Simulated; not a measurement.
The calculation used DFT PBE, scalar-relativistic, plane waves, PAW. All cells share a 420 eV cutoff and Γ-centred k meshes spaced at most about 0.3 Å⁻¹ (about 0.25 or finer for metals, 2π included). No spin polarisation.

These are static total energies at zero pressure.

Two forms of Be2SeO2 were relaxed alike.

A. Space group P-3m1 (No. 164), trigonal, a = 2.706 Å, c = 11.493 Å. Be has 3 O at 1.56 Å; around Se lie 6 Se at 2.71 Å; O is surrounded by 3 Be at 1.56 Å.

B. Space group R3m (No. 160), trigonal, a = 2.702 Å, c = 36.636 Å. Be on its first site has 3 O at 1.56 Å; Be on its second site has 3 O at 1.56 Å; Se is surrounded by 6 Se at 2.70 Å; O on its first site has 3 Be at 1.56 Å; O on its second site has 3 Be at 1.56 Å.

Problem. Which form is favoured at zero pressure, and by what margin per atom?

Solution. They are level within the accuracy (3 meV/atom apart, with A the lower in these runs). A has space group P-3m1 (No. 164), 14.6 Å³/atom and no gap on its mesh; B has space group R3m (No. 160), 15.4 Å³/atom and no gap. Both come from invented guesses.

The k mesh leaves some 4 meV/atom of noise in the energy of each metallic cell. No dispersion correction is applied, so the spacing and binding between layers, chains or molecules are poorly described (P-3m1, R3m), and this can change margins and order among such cells. Cells relaxed within their symmetry can be saddle points.
